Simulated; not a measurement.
Th3N4

Level of theory: DFT, PBE, scalar-relativistic, no spin polarisation; plane waves to 420 eV with PAW datasets, Γ-centred 8×8×8 mesh, 0.05 eV Gaussian smearing; PAW files: the program's generated set soft_2.

```
Th N
1.0
     1.93935    1.11968    9.16027
    -1.93935    1.11968    9.16027
     0.00000   -2.23937    9.16027
Th N
3 4
Direct
  0.00000 0.00000 0.00000
  0.22186 0.22186 0.22186
  0.77814 0.77814 0.77814
  0.13259 0.13259 0.13259
  0.86741 0.86741 0.86741
  0.37694 0.37694 0.37694
  0.62306 0.62306 0.62306
```

The start was a prototype's sites filled with these elements; the Crystallography Open Database holds the compound in this structure.

The cell has space group R-3m (read at 0.01 Å). In it the stress is 0.00, 0.00, -0.01, 0.00, 0.00, 0.00 GPa and the largest force component 0.006 eV/Å. Each change below starts from this cell, without further relaxation. Stress is in GPa, positive in compression, in the order xx, yy, zz, yz, xz, xy; energies are counted from the cell above.

Question: What happens when atom 6 (N) is moved by 0.20 Å along y?

Answer: The energy changes by 55.7 meV per cell, and the force on it along the shift is -0.541 eV/Å (−F/u = 2.71 eV/Å²). Stress: 0.66, 0.11, 0.45, -0.52, 0.00, 0.00.
```tsv
atom	Fx (eV/Å)	Fy	Fz
Th1	0.000	0.161	-0.142
Th2	0.000	-0.007	0.004
Th3	0.000	-0.056	0.037
N4	0.000	0.190	0.013
N5	0.000	0.020	0.005
N6	0.000	-0.541	0.100
N7	0.000	0.235	-0.018
```

Question: What happens when atom 6 (N) is moved by 0.20 Å along z?

Answer: The energy changes by 150.9 meV per cell, and the force on it along the shift is -1.493 eV/Å (−F/u = 7.47 eV/Å²). Stress: -0.39, -0.39, -0.89, 0.00, 0.00, 0.00.
```tsv
atom	Fx (eV/Å)	Fy	Fz
Th1	0.000	0.000	0.561
Th2	0.000	0.000	-0.686
Th3	0.000	0.000	0.004
N4	0.000	0.000	0.542
N5	0.000	0.000	0.499
N6	0.000	0.000	-1.493
N7	0.000	0.000	0.573
```

Question: What stress follows from an engineering strain of -1 % in xz, atoms carried along?

Answer: 0.01, 0.00, 0.00, 0.00, 0.88, 0.15 GPa; the energy changes by 3.3 meV per cell.
| atom | Fx (eV/Å) | Fy | Fz |
| --- | --- | --- | --- |
| Th1 | 0.000 | 0.000 | 0.000 |
| Th2 | 0.081 | -0.001 | -0.001 |
| Th3 | -0.081 | 0.001 | 0.001 |
| N4 | 0.015 | -0.001 | -0.006 |
| N5 | -0.015 | 0.001 | 0.006 |
| N6 | 0.021 | 0.000 | -0.001 |
| N7 | -0.021 | 0.000 | 0.001 |
The change of the stress over the strain gives a clamped-atom stiffness of about 88 GPa for this component.
In a harmonic crystal the energy would rise by V(½Cε² − σ₀ε), with σ₀ the stress of the unstrained cell, = 3.3 meV, which matches.

Question: A single strain component, atoms carried along, gave the stress 6.85, 3.07, 2.13, 0.21, 0.00, 0.00. Which component, and about how large?

Answer: An engineering strain of -2 % in xx; the energy changes by 50.0 meV per cell.

Question: All atoms and the cell are disturbed at random:
```
CELL_PARAMETERS angstrom
1.96067 1.02437 9.03550
-1.92146 1.00184 9.02995
0.00009 -2.31821 9.06842
ATOMIC_POSITIONS crystal
Th 0.01051 0.98541 0.00106
Th 0.22823 0.20581 0.23123
Th 0.79096 0.78491 0.76057
N 0.12345 0.13551 0.14001
N 0.85546 0.87901 0.86440
N 0.37267 0.38810 0.37440
N 0.61873 0.62126 0.62833
```
Give the energy change, the stress and the forces.

Answer: 186.6 meV per cell; stress 1.31, 6.23, 4.22, 3.01, -0.82, -0.31 GPa.
| atom | Fx (eV/Å) | Fy | Fz |
| --- | --- | --- | --- |
| Th1 | -0.147 | 0.073 | 0.601 |
| Th2 | -0.529 | 0.662 | -0.001 |
| Th3 | -0.317 | -1.250 | -0.913 |
| N4 | 0.338 | 0.946 | 0.278 |
| N5 | 0.592 | -0.367 | 0.513 |
| N6 | 0.089 | -0.075 | -0.379 |
| N7 | -0.026 | 0.011 | -0.099 |

Question: All atoms and the cell are disturbed at random:
```
CELL_PARAMETERS angstrom
1.91596 0.99118 9.12865
-1.96834 0.99514 9.13925
-0.02275 -2.29883 9.17215
ATOMIC_POSITIONS crystal
Th 0.97917 0.01551 0.99274
Th 0.29565 0.21113 0.16524
Th 0.81251 0.73511 0.79171
N 0.13908 0.13433 0.13655
N 0.86667 0.84374 0.90050
N 0.33959 0.41879 0.37232
N 0.56733 0.64140 0.64093
```
Give the energy change, the stress and the forces.

Answer: 840.2 meV per cell; stress 11.22, 3.38, 3.72, -0.21, 0.63, 0.79 GPa.
| atom | Fx (eV/Å) | Fy | Fz |
| --- | --- | --- | --- |
| Th1 | 0.317 | 0.086 | 0.824 |
| Th2 | -2.182 | -2.368 | -0.228 |
| Th3 | -1.235 | 0.165 | -0.069 |
| N4 | 1.117 | -0.128 | -0.647 |
| N5 | 1.549 | 1.917 | -0.991 |
| N6 | 0.129 | -0.080 | -0.562 |
| N7 | 0.306 | 0.409 | 1.673 |

 Scalar-relativistic only: spin–orbit splittings of the heavy atoms' levels are missing.

Cost: 7 timed runs behind this (PBE single point; inputs of 7 atoms) took 6.3 to 35 s of wall time each (median 22 s), on 4 threads of Arm Neoverse V2. Launch command: `dft run input.yaml --threads 4 --pin off --max-ram 6144MiB --backend cpu --events-out ev --progress --plain --runs-dir out`. The hosts were shared, and the program was a development build.
